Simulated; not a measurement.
Level of theory: DFT PBE, scalar-relativistic, plane waves, PAW. Each cell gets a short relaxation within its symmetry: 420 eV, a coarse mesh through Γ, smearing of 0.2 eV, at most 16 steps to 0.08 eV/Å and 0.8 GPa. No spin polarisation. Energies are free energies per atom, good to about 0.1 eV/atom between metallic cells, end volumes are rough, and groups of ends are read at 0.1 Å.

The elements of Na3ScTlP3 can share one set of fixed sites in P6/mmm (No. 191) in more than one way. Two unrelaxed cells with guessed sizes:

First order: Na on 3f; Sc on 1a; Tl on 1b; P on 3g.

```
CELL_PARAMETERS angstrom
5.36205 0.00000 0.00000
-2.68103 4.64367 0.00000
0.00000 0.00000 8.00468
ATOMIC_POSITIONS crystal
Na 0.50000 0.00000 0.00000
Na 0.00000 0.50000 0.00000
Na 0.50000 0.50000 0.00000
Sc 0.00000 0.00000 0.00000
Tl 0.00000 0.00000 0.50000
P 0.50000 0.00000 0.50000
P 0.00000 0.50000 0.50000
P 0.50000 0.50000 0.50000
```

Second order: Na on 3g; Sc on 1a; Tl on 1b; P on 3f.

```
CELL_PARAMETERS angstrom
6.31690 0.00000 0.00000
-3.15845 5.47059 0.00000
0.00000 0.00000 5.16138
ATOMIC_POSITIONS crystal
Na 0.50000 0.00000 0.50000
Na 0.00000 0.50000 0.50000
Na 0.50000 0.50000 0.50000
Sc 0.00000 0.00000 0.00000
Tl 0.00000 0.00000 0.50000
P 0.50000 0.00000 0.00000
P 0.00000 0.50000 0.00000
P 0.50000 0.50000 0.00000
```

Task: Which choice of sites is favoured after relaxing, and by what margin per atom?

Result: The second ends lower, by about 0.47 eV/atom. Both keep their space group. The first ends at 24.1 Å³/atom with a = 6.298 Å, c = 5.602 Å. Around Na lie 2 P at 2.80 Å, 4 Na at 3.15 Å and 2 Sc at 3.15 Å; around Sc lie 2 Tl at 2.80 Å and 6 Na at 3.15 Å; around Tl lie 2 Sc at 2.80 Å and 6 P at 3.15 Å; P has 2 Na at 2.80 Å, 4 P at 3.15 Å and 2 Tl at 3.15 Å. The second ends at 21.5 Å³/atom with a = 5.881 Å, c = 5.750 Å. Around Na lie 2 P at 2.87 Å, 4 Na at 2.94 Å and 2 Tl at 2.94 Å; around Sc lie 2 Tl at 2.87 Å and 6 P at 2.94 Å; Tl has 2 Sc at 2.87 Å and 6 Na at 2.94 Å; around P lie 2 Na at 2.87 Å, 4 P at 2.94 Å and 2 Sc at 2.94 Å. The lowest end of the whole screen lies 0.34 eV/atom under the better of the two.

These runs have no spin–orbit coupling, which can matter for Tl. Both are trial structures, held by their symmetry.

Run times: of two of the runs behind this (PBE cell relaxation; inputs of 8 atoms), the shorter needed 6.2 s of wall time and the longer 16 s, on one thread of AMD EPYC 9R45 (Zen 5). Launch command: `dft run input.yaml --threads 1 --pin off --max-ram 2560MiB --backend cpu --events-out ev --progress --plain --runs-dir out`. The hosts were shared with other jobs. The program was a development build.
